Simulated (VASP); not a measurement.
Runs of VASP 6.6.1 on Ge48PH19. The cell holds a slab with vacuum, 68 atoms: a = 11.316 Å, b = 11.316 Å, c = 23.742 Å, α = 90.00°, β = 90.00°, γ = 90.00°. The cell was built by a generator and needn't be a form met in nature.

| task | level | potentials or basis | cell | gap on the mesh (eV) | largest force (eV/Å) |
| --- | --- | --- | --- | --- | --- |
| single point | RPBE+D3(BJ) | VASP PAW PBE potentials, release 64 (Ge_d, H, P) | as given | 0.47 | 0.50 |
| single point | LDA | VASP PAW LDA potentials, release 64 (Ge_d, H, P) | as given | 0.37 | 0.49 |
| relaxation of the atoms | PBE+D3(BJ) | VASP PAW PBE potentials, release 64 (Ge_d, H, P) | atoms relaxed | 0.43 | - |
| single point | RPBE | VASP PAW PBE potentials, release 64 (Ge_d, H, P) | as given | 0.47 | 0.36 |
| single point | PBEsol | VASP PAW PBE potentials, release 64 (Ge_d, H, P) | as given | (c) | 0.29 |
| single point | PBE | VASP PAW PBE potentials, release 64 (Ge_d, H, P) | as given | 0.43 | 0.27 |
| single point | optB86b-vdW | VASP PAW PBE potentials, release 64 (Ge_d, H, P) | as given | (a) | (d) |
| single point | rev-vdW-DF2 | VASP PAW PBE potentials, release 64 (Ge_d, H, P) | as given | (b) | 0.24 |

Alike in all rows: no spin polarisation; k mesh 1 × 1 × 1; cutoff (eV) 400; smearing gaussian 0.05 eV.

Question: Fill in the values left out.

Answer: (a) 0.41; (b) 0.39; (c) 0.40; (d) 0.23.

Caveats: the PAW data sets were made with another functional, which shifts forces and pressure a little (some runs).

A k mesh can miss the band edges, and the runs leave out spin-orbit coupling on Ge.

Timing: 8 timed runs behind this (inputs of 68 atoms) needed 2.5 to 48 min of wall time each (median 2.9 min), on 8 MPI ranks of AMD EPYC 9R45 (Zen 5). For example: LDA single point, 2.5 min; PBEsol single point, 2.6 min; PBE single point, 2.9 min; RPBE+D3(BJ) single point, 2.9 min; optB86b-vdW single point, 7.5 min; PBE+D3(BJ) relaxation, 48 min. Launch command: `mpirun -np 8 vasp_gam > vasp.out`. Each time covers all that its run computed. The hosts were shared, so the times are rough.
